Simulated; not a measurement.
All numbers below come from DFT PBE, scalar-relativistic, plane waves, PAW. All cells share a 420 eV cutoff and Γ-centred k meshes spaced at most about 0.3 Å⁻¹ (about 0.25 or finer for metals, 2π included). No spin polarisation.

These are static total energies at zero pressure.

Two relaxed structures of CaSi2N2:

A.

```yaml
crystal:
  lattice:
    - [-2.19035, 2.94522, 3.38445]
    - [2.19035, -2.94522, 3.38445]
    - [2.19035, 2.94522, -3.38445]
  atoms:
    - { symbol: Ca, position: [0.00000, 0.00000, 0.00000] }
    - { symbol: Si, position: [0.50000, 0.24122, 0.74122] }
    - { symbol: Si, position: [0.50000, 0.75878, 0.25878] }
    - { symbol: N, position: [0.27355, 0.50000, 0.77355] }
    - { symbol: N, position: [0.72645, 0.50000, 0.22645] }
```

B.

```yaml
crystal:
  lattice:
    - [-1.76756, 1.76756, 5.85921]
    - [1.76756, -1.76756, 5.85921]
    - [1.76756, 1.76756, -5.85921]
  atoms:
    - { symbol: Ca, position: [0.00000, 0.00000, 0.00000] }
    - { symbol: Si, position: [0.30977, 0.30977, 0.00000] }
    - { symbol: Si, position: [0.69023, 0.69023, 0.00000] }
    - { symbol: N, position: [0.75000, 0.25000, 0.50000] }
    - { symbol: N, position: [0.25000, 0.75000, 0.50000] }
```

Task: Which would you expect to be lower, and how large is the difference?

Result: B is lower, by 177 meV/atom. A has space group Immm (No. 71), 17.5 Å³/atom and no gap on its mesh; B has space group I4/mmm (No. 139), 14.6 Å³/atom and no gap. The shortest distance is 1.75 Å (Si–N) in A and 1.90 Å (Si–N) in B. A holds Si–Si chains (shortest 2.11 Å); in B the shortest Si–Si distance is 2.87 Å. The denser one is the lower, and pressure would at first widen the difference. In A, Ca is surrounded by 4 N at 2.72 Å and 4 Si at 3.13 Å; around Si lie 2 N at 1.75 Å, 1 Si at 2.11 Å, 1 Si at 2.27 Å and 2 Ca at 3.13 Å; N is surrounded by 2 Si at 1.75 Å, 1 N at 2.67 Å and 2 Ca at 2.72 Å. In B, around Ca lie 8 Si at 3.35 Å, 8 N at 3.42 Å, 4 Ca at 3.54 Å and 2 Si at 3.63 Å; Si is surrounded by 4 N at 1.90 Å, 4 Si at 2.87 Å, 4 Ca at 3.35 Å, 4 Si at 3.54 Å and 1 Ca at 3.63 Å; N is surrounded by 4 Si at 1.90 Å, 4 N at 2.50 Å and 4 Ca at 3.42 Å. Both come from invented guesses. The lowest form computed isn't among them: it has space group Cmmm (No. 65), 21.2 Å³/atom and lies 59 meV/atom below the best shown.

A magnetic state wasn't ruled out in cells without spin, among them Immm, I4/mmm. Cells relaxed within their symmetry can be saddle points. Some candidate types were left out of the draw beforehand, so a known form may be missing.
